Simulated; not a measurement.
# armchair SiC nanoribbon (N = 4, H edges): bands under strain, part 2 of 3

What gap, if any, does the armchair SiC nanoribbon (N = 4, H edges) have, and how does it change under strain?

DFT PBE, plane waves, PAW; relaxation of a wire's period (the session's first sound run).

So far, band gap (eV): step 3 (the perfect wire) 2.48.

## Step 4: At a strained period, period over the relaxed period 0.96, k-mesh 1×1×12

This step: DFT PBE, plane waves, PAW; relaxation at a fixed period.

The period is set to 0.96 times the relaxed one and the atoms relax within it: strain changes bond lengths and angles, which shifts the bands against each other. Against the first PBE run of this kind, the mesh along the wire has 12 points against 15.

The cell differs from the one that the last finished run ended in (c 5.414 → 5.197 Å).

input.yaml

```yaml
crystal:
  lattice:
    - [14.11, 0.0, 0.0]
    - [0.0, 7.0, 0.0]
    - [0.0, 0.0, 5.1971370111]
  atoms:
    - { symbol: Si, position: [0.340012271, 0.5, 0.008352369] }
    - { symbol: Si, position: [0.556272259, 0.5, 0.001150306] }
    - { symbol: C, position: [0.336159965, 0.5, 0.330644781] }
    - { symbol: C, position: [0.553477416, 0.5, 0.332751556] }
    - { symbol: H, position: [0.751531871, 0.5, 0.370479879] }
    - { symbol: H, position: [0.26765396, 0.5, 0.424032654] }
    - { symbol: Si, position: [0.443727741, 0.5, 0.501150306] }
    - { symbol: Si, position: [0.659987729, 0.5, 0.508352369] }
    - { symbol: C, position: [0.446522584, 0.5, 0.832751556] }
    - { symbol: C, position: [0.663840035, 0.5, 0.830644781] }
    - { symbol: H, position: [0.248468129, 0.5, 0.870479879] }
    - { symbol: H, position: [0.73234604, 0.5, 0.924032654] }
kpoints:
  mp_grid: { grid: [1, 1, 12] }
  band_path: { path: ["Γ", Z], npoints: 90 }
scf:
  occupations: { method: fermi_dirac, width: 0.05 }
hamiltonian:
  xc: pbe
relax:
  max_steps: 40
  f_tol: 0.02
output:
  stress: true
```

Command:

```sh
$ dft run input.yaml --threads 4 --pin off --max-ram 16384MiB --backend cpu --events-out ev --progress --plain --runs-dir out
```

Numbers of over 12 decimals in the logs are rounded to 6 here.

Log:

```text
Warning: output.stress: scf.convergence.dr2_threshold = 1e-7 eV (the SCF's general default) is looser than the 1.2e-9 eV advised for a printed stress (1e-10 eV for each atom of the cell: 12). What an SCF threshold leaves in a stress goes as its square root, and in the free energy as the threshold itself, and one threshold admits the most on a small cell: [figures from the program's tests cut] Every solve of this run  [...]
[...]
Crystal: 12 atoms, lattice volume = 513.321 Å³
Basis set: ecut = 420 eV, 10057 PW (Γ), exchange–correlation on 192×96×72 points (8 copies of the dense FFT grid, shifted against one another)
Bands: 30, of which v1, the nominal top of the filled ones, is band 18 counted from 1 (17 counted from 0)
Symmetry: 4 space group operations
[...]
k-points: 7 of 12 (time reversal used)
[...]
SCF iter   1: F=—  HF=-3606.690974 eV  |F-HF|=—  |Δ(HF+E_count)|=         —  Δρ=2.04e-3  dr2=3.98e-2  ethr=1.77e-3  ⟨swp⟩=8.3  Hψ=1351  notcnv=0  defer=9
[...]
SCF iter   6: F=-3606.702280 eV  HF=-3606.702280 eV  |F-HF|=5.28e-7  |Δ(HF+E_count)|=   6.79e-6  Δρ=1.62e-5  dr2=1.40e-6  ethr=2.78e-8  ⟨swp⟩=5.0  Hψ=673  notcnv=0
SCF 1 converged in 6 iterations: F = -3606.702280 eV  dr2 = 1.40e-6
[...]
relax step   1: F+E_penalty+E_count = -3606.70228032 eV  Δ(F+E_penalty+E_count) = +0.000e0 eV  max|allowed force component| = 1.544e0 eV/Å  Δτ_max = 0.0000 Å  (6 SCF iters, dr2 threshold 1.00e-5 eV, accepted)
[...]
SCF iter   5: F=-3606.831194 eV  HF=-3606.831207 eV  |F-HF|=1.34e-5  |Δ(HF+E_count)|=   8.46e-6  Δρ=5.46e-5  dr2=2.12e-5  ethr=2.78e-7  ⟨swp⟩=2.7  Hψ=750  notcnv=0
SCF 2 converged in 5 iterations: F = -3606.831194 eV  dr2 = 2.12e-5
[...]
relax step   2: F+E_penalty+E_count = -3606.83119355 eV  Δ(F+E_penalty+E_count) = -1.289e-1 eV  max|allowed force component| = 7.898e-1 eV/Å  Δτ_max = 0.0525 Å  (5 SCF iters, dr2 threshold 1.00e-4 eV, accepted)
SCF iter   1: F=—  HF=-3606.894150 eV  |F-HF|=—  |Δ(HF+E_count)|=         —  Δρ=3.49e-3  dr2=5.23e-2  ethr=1.55e-3  ⟨swp⟩=4.0  Hψ=592  notcnv=0  defer=39
[...]
SCF iter   5: F=-3606.880313 eV  HF=-3606.880328 eV  |F-HF|=1.59e-5  |Δ(HF+E_count)|=   9.36e-6  Δρ=5.66e-5  dr2=2.40e-5  ethr=1.08e-7  ⟨swp⟩=3.0  Hψ=768  notcnv=0
SCF 3 converged in 5 iterations: F = -3606.880313 eV  dr2 = 2.40e-5
[...]
relax step   3: F+E_penalty+E_count = -3606.88031259 eV  Δ(F+E_penalty+E_count) = -4.912e-2 eV  max|allowed force component| = 1.134e-1 eV/Å  Δτ_max = 0.0457 Å  (5 SCF iters, dr2 threshold 3.90e-5 eV, accepted)
[...]
relax step   4: F+E_penalty+E_count = -3606.88126652 eV  Δ(F+E_penalty+E_count) = -9.539e-4 eV  max|allowed force component| = 7.161e-2 eV/Å  Δτ_max = 0.0135 Å  (5 SCF iters, dr2 threshold 8.04e-7 eV, accepted)
SCF iter   1: F=—  HF=-3606.881416 eV  |F-HF|=—  |Δ(HF+E_count)|=         —  Δρ=3.17e-4  dr2=4.67e-4  ethr=9.41e-6  ⟨swp⟩=2.1  Hψ=493  notcnv=0  defer=39
[...]
SCF iter   5: F=-3606.881592 eV  HF=-3606.881592 eV  |F-HF|=4.78e-9  |Δ(HF+E_count)|=   7.40e-8  Δρ=2.78e-6  dr2=2.42e-8  ethr=2.78e-10  ⟨swp⟩=5.0  Hψ=708  notcnv=0
SCF 5 converged in 5 iterations: F = -3606.881592 eV  dr2 = 2.42e-8
relax step   5: F+E_penalty+E_count = -3606.88159228 eV  Δ(F+E_penalty+E_count) = -3.258e-4 eV  max|allowed force component| = 4.474e-3 eV/Å  Δτ_max = 0.0078 Å  (5 SCF iters, accepted)
[...]
the band table was solved once a step of the walk had ended and its energy, with any forces and stress, was formed, with the checks that follow a solve (1602 applications of the Hamiltonian). They found nothing against the state; the energy, forces and stress were not computed again (output.eigenvalues in the input reference)
[...]
SCF converged after 5 iterations
Free energy (F): -3606.881592 eV
[...]
Internal energy: -3606.881592 eV  (E = F + TS)
E sigma→0 (E₀):  -3606.881592 eV
Fermi energy:    -1.223291 eV
[...]
--- Forces (eV/Å), atoms counted from 1 ---
  atom   1  Si    -0.00381131     0.00000000    -0.00102025
  atom   2  Si    -0.00163522     0.00000000    -0.00011724
  atom   3  C      0.00057140    -0.00000000     0.00209650
  atom   4  C     -0.00054553     0.00000000    -0.00160528
  atom   5  H      0.00210260    -0.00000000     0.00447153
  atom   6  H      0.00018585    -0.00000000    -0.00383713
  atom   7  Si     0.00163522    -0.00000000    -0.00011724
  atom   8  Si     0.00381131    -0.00000000    -0.00102025
  atom   9  C      0.00054553    -0.00000000    -0.00160528
  atom  10  C     -0.00057140     0.00000000     0.00209650
  atom  11  H     -0.00210260     0.00000000     0.00447153
  atom  12  H     -0.00018585     0.00000000    -0.00383713
  max |Σ_I F_I| component: 2.37e-5 eV/Å
--- Stress (GPa, compression-positive) ---
        0.007052      -0.000000      -0.000000
       -0.000000       0.254010      -0.000000
       -0.000000      -0.000000       3.006470
  P = ⅓ Tr σ = 1.0892 GPa (10.892 kbar)
--- Band table (eV; the first three rows and the last of 7) ---
  k-point 0: bands = [... 14 lower, -4.2483, -4.2080, -2.5609, -2.5001, 0.1675, 0.2763, 0.8489, 1.5535, ... 8 higher]
  k-point 1: bands = [... 14 lower, -4.2233, -4.2160, -2.6873, -2.5258, 0.1439, 0.4092, 0.8743, 1.5835, ... 8 higher]
  k-point 2: bands = [... 14 lower, -4.2738, -4.1498, -3.0017, -2.6057, 0.0982, 0.7342, 0.9552, 1.6644, ... 8 higher]
  k-point 6: bands = [... 14 lower, -4.6298, -4.6298, -3.3934, -3.3934, 0.4858, 0.4858, 1.8107, 1.8107, ... 8 higher]
--- Relaxed structure (5 steps of the walk, 5 accepted, 0 SCFs on fresh bases) ---
  F+E_penalty+E_count = -3606.88159228 eV   max|allowed force component| = 4.474e-3 eV/Å
  atoms:
    - { symbol: Si, position: [0.336838, 0.500000, 0.00341197] }
    - { symbol: Si, position: [0.557234, 0.500000, -0.00211376] }
    - { symbol: C, position: [0.332389, 0.500000, 0.335717] }
    - { symbol: C, position: [0.554037, 0.500000, 0.336833] }
    - { symbol: H, position: [0.752785, 0.500000, 0.352124] }
    - { symbol: H, position: [0.265830, 0.500000, 0.441440] }
    - { symbol: Si, position: [0.442766, 0.500000, 0.497886] }
    - { symbol: Si, position: [0.663162, 0.500000, 0.503412] }
    - { symbol: C, position: [0.445963, 0.500000, 0.836833] }
    - { symbol: C, position: [0.667611, 0.500000, 0.835717] }
    - { symbol: H, position: [0.247215, 0.500000, 0.852124] }
    - { symbol: H, position: [0.734170, 0.500000, 0.941440] }
```

It took 25 s on 4 threads of Arm Neoverse V2, shared host; peak memory 1.1 GiB.

Relaxation path:

```csv
step,energy less that of the first step (eV),largest force component (eV/Å)
1,0.0000,1.5438
2,-0.1289,0.7898
3,-0.1780,0.1134
4,-0.1790,0.0716
5,-0.1793,0.0045
```

The run keeps the 4 symmetry operations that it works with, so distortions that break them were not tested.

The atoms that moved most (Å):

```csv
atom,dx,dy,dz,length
H5,0.018,0.000,-0.095,0.097
H11,-0.018,0.000,-0.095,0.097
H6,-0.026,0.000,0.090,0.094
H12,0.026,0.000,0.090,0.094
C3,-0.053,0.000,0.026,0.059
C10,0.053,0.000,0.026,0.059
Si1,-0.045,0.000,-0.026,0.052
Si8,0.045,0.000,-0.026,0.052
```

The relaxed structure:

```cif
data_structure
_symmetry_space_group_name_H-M 'P 1'
_symmetry_Int_Tables_number 1
_cell_length_a 14.1100
_cell_length_b 7.0000
_cell_length_c 5.1971
_cell_angle_alpha 90.000
_cell_angle_beta 90.000
_cell_angle_gamma 90.000
_cell_volume 513.32
loop_
_atom_site_label
_atom_site_type_symbol
_atom_site_fract_x
_atom_site_fract_y
_atom_site_fract_z
_atom_site_occupancy
Si1 Si 0.33684 0.50000 0.00341 1
Si2 Si 0.55723 0.50000 0.99789 1
C3 C 0.33239 0.50000 0.33572 1
C4 C 0.55404 0.50000 0.33683 1
H5 H 0.75278 0.50000 0.35212 1
H6 H 0.26583 0.50000 0.44144 1
Si7 Si 0.44277 0.50000 0.49789 1
Si8 Si 0.66316 0.50000 0.50341 1
C9 C 0.44596 0.50000 0.83683 1
C10 C 0.66761 0.50000 0.83572 1
H11 H 0.24722 0.50000 0.85212 1
H12 H 0.73417 0.50000 0.94144 1
```

This step gave:

* band gap: 2.581 eV

Electronic bands along the path, in eV, zero at the Fermi level:

```csv
point,band 15,band 16,band 17,band 18,band 19,band 20,band 21,band 22
Γ,-3.02,-2.98,-1.34,-1.28,1.39,1.50,2.07,2.78
halfway,-3.22,-2.81,-2.17,-1.52,1.31,2.29,2.33,2.86
Z,-3.41,-3.41,-2.17,-2.17,1.71,1.71,3.03,3.03
```

The gap is 2.58 eV, against 2.48 eV under PBE at the relaxed period.

## Step 5: At a strained period, period over the relaxed period 0.98, k-mesh 1×1×12

The period is set to 0.98 times the relaxed one and the atoms relax within it: strain changes bond lengths and angles, which shifts the bands against each other. Against the first PBE run of this kind, the mesh along the wire has 12 points against 15.

The cell differs from the one that the last finished run ended in (c 5.197 → 5.305 Å).

input.yaml: that of step 4 with these lines changed.

```diff
@@ -4,3 +4,3 @@
     - [0.0, 7.0, 0.0]
-    - [0.0, 0.0, 5.1971370111]
+    - [0.0, 0.0, 5.3054106988]
   atoms:
```

Log:

```text
[...]
Crystal: 12 atoms, lattice volume = 524.015 Å³
Basis set: ecut = 420 eV, 10281 PW (Γ), exchange–correlation on 192×96×72 points (8 copies of the dense FFT grid, shifted against one another)
Bands: 30, of which v1, the nominal top of the filled ones, is band 18 counted from 1 (17 counted from 0)
Symmetry: 4 space group operations
[...]
- { symbol: H, position: [0.752082, 0.500000, 0.361263] }
    - { symbol: H, position: [0.266537, 0.500000, 0.431943] }
    - { symbol: Si, position: [0.443239, 0.500000, 0.499905] }
    - { symbol: Si, position: [0.661532, 0.500000, 0.506077] }
    - { symbol: C, position: [0.446318, 0.500000, 0.834857] }
    - { symbol: C, position: [0.665701, 0.500000, 0.833366] }
    - { symbol: H, position: [0.247918, 0.500000, 0.861263] }
    - { symbol: H, position: [0.733463, 0.500000, 0.931943] }
[key lines of the parts left out:]
SCF converged after 5 iterations
Free energy (F): -3607.030778 eV
Fermi energy:    -1.276163 eV
P = ⅓ Tr σ = 0.5701 GPa (5.701 kbar)
```

Elapsed: 23 s, on 4 threads; peak memory 1.2 GiB; 88 s of CPU time.

The steps of the relaxation:

```csv
step,energy less that of the first step (eV),largest force component (eV/Å)
1,0.0000,0.6840
2,-0.0300,0.3541
3,-0.0408,0.0485
4,-0.0410,0.0185
```

The run keeps the 4 symmetry operations that it works with, so distortions that break them were not tested.

The atoms that moved most (Å):

```csv
atom,dx,dy,dz,length
H5,0.008,0.000,-0.049,0.050
H11,-0.008,0.000,-0.049,0.050
H6,-0.016,0.000,0.042,0.045
H12,0.016,0.000,0.042,0.045
C10,0.026,0.000,0.014,0.030
C3,-0.026,0.000,0.014,0.030
Si1,-0.022,0.000,-0.012,0.025
Si8,0.022,0.000,-0.012,0.025
```

Final coordinates:

```xyz
12
Lattice="14.1100 0.0000 0.0000 0.0000 7.0000 0.0000 0.0000 0.0000 5.3054" Properties=species:S:1:pos:R:3
Si    4.7758    3.5000    0.0322
Si    7.8559    3.5000   -0.0005
C     4.7170    3.5000    1.7686
C     7.8125    3.5000    1.7766
H    10.6119    3.5000    1.9166
H     3.7608    3.5000    2.2916
Si    6.2541    3.5000    2.6522
Si    9.3342    3.5000    2.6849
C     6.2975    3.5000    4.4293
C     9.3930    3.5000    4.4213
H     3.4981    3.5000    4.5694
H    10.3492    3.5000    4.9443
```

The gap is 2.54 eV, against 2.48 eV under PBE at the relaxed period.

## Step 6: Strain along the wire, period over the relaxed period 1.02, k-mesh 1×1×11

The period is set to 1.02 times the relaxed one and the atoms relax within it: strain changes bond lengths and angles, which shifts the bands against each other. Against the first PBE run of this kind, the mesh along the wire has 11 points against 15.

The cell differs from the one that the last finished run ended in (c 5.305 → 5.522 Å).

input.yaml: that of step 5 with these lines changed.

```diff
@@ -4,3 +4,3 @@
     - [0.0, 7.0, 0.0]
-    - [0.0, 0.0, 5.3054106988]
+    - [0.0, 0.0, 5.5219580742]
   atoms:
@@ -19,3 +19,3 @@
 kpoints:
-  mp_grid: { grid: [1, 1, 12] }
+  mp_grid: { grid: [1, 1, 11] }
   band_path: { path: ["Γ", Z], npoints: 90 }
```

Log:

```text
[...]
Crystal: 12 atoms, lattice volume = 545.404 Å³
Basis set: ecut = 420 eV, 10667 PW (Γ), exchange–correlation on 192×96×80 points (8 copies of the dense FFT grid, shifted against one another)
Bands: 30, of which v1, the nominal top of the filled ones, is band 18 counted from 1 (17 counted from 0)
Symmetry: 4 space group operations
[...]
- { symbol: C, position: [0.553293, 0.5, 0.331019] }
    - { symbol: H, position: [0.751119, 0.5, 0.380342] }
    - { symbol: H, position: [0.268483, 0.5, 0.415045] }
    - { symbol: Si, position: [0.444131, 0.5, 0.502247] }
    - { symbol: Si, position: [0.658434, 0.5, 0.510591] }
    - { symbol: C, position: [0.446707, 0.5, 0.831019] }
    - { symbol: C, position: [0.662015, 0.5, 0.828167] }
    - { symbol: H, position: [0.248881, 0.5, 0.880342] }
    - { symbol: H, position: [0.731517, 0.5, 0.915045] }
[key lines of the parts left out:]
SCF converged after 5 iterations
Free energy (F): -3607.034626 eV
Fermi energy:    -1.402218 eV
P = ⅓ Tr σ = -0.3679 GPa (-3.679 kbar)
```

It took 23 s on 4 threads; peak memory 1.2 GiB.

Relaxation path:

```csv
step,energy less that of the first step (eV),largest force component (eV/Å)
1,0.0000,0.5196
2,-0.0273,0.2682
3,-0.0358,0.0326
4,-0.0359,0.0140
```

Forces are held to the 4 operations that the run works with; a distortion that breaks them can't arise in this run.

The atoms that moved most (Å):

```csv
atom,dx,dy,dz,length
H5,-0.006,0.000,0.054,0.055
H11,0.006,0.000,0.054,0.055
H6,0.012,0.000,-0.050,0.051
H12,-0.012,0.000,-0.050,0.051
C10,-0.026,0.000,-0.014,0.029
C3,0.026,0.000,-0.014,0.029
Si8,-0.022,0.000,0.012,0.025
Si1,0.022,0.000,0.012,0.025
```

The relaxed structure:

```xyz
12
Lattice="14.1100 0.0000 0.0000 0.0000 7.0000 0.0000 0.0000 0.0000 5.5220" Properties=species:S:1:pos:R:3
Si    4.8195    3.5000    0.0585
Si    7.8433    3.5000    0.0124
C     4.7690    3.5000    1.8121
C     7.8070    3.5000    1.8279
H    10.5983    3.5000    2.1002
H     3.7883    3.5000    2.2919
Si    6.2667    3.5000    2.7734
Si    9.2905    3.5000    2.8195
C     6.3030    3.5000    4.5889
C     9.3410    3.5000    4.5731
H     3.5117    3.5000    4.8612
H    10.3217    3.5000    5.0528
```

The electronic bands at the labelled points (eV, zero at the Fermi level):

```csv
point,band 15,band 16,band 17,band 18,band 19,band 20,band 21,band 22
Γ,-3.20,-2.84,-1.52,-1.17,1.18,1.23,2.05,3.01
halfway,-3.40,-2.67,-2.25,-1.45,1.33,2.08,2.28,2.79
Z,-3.37,-3.37,-2.08,-2.08,1.83,1.83,2.82,2.82
```

The gap is 2.34 eV, against 2.48 eV under PBE at the relaxed period.

[end of part 2 of 3]

[Logs are printed without paths, hosts, clocks, repeated set-up lines and the standing remarks that a program may print on its own settings, such as how far it seeks lower states.]

[Hosts, paths, dates, database ids (printed as entryN), source tags and the programs' standing remarks are cut or masked in the printed files.]
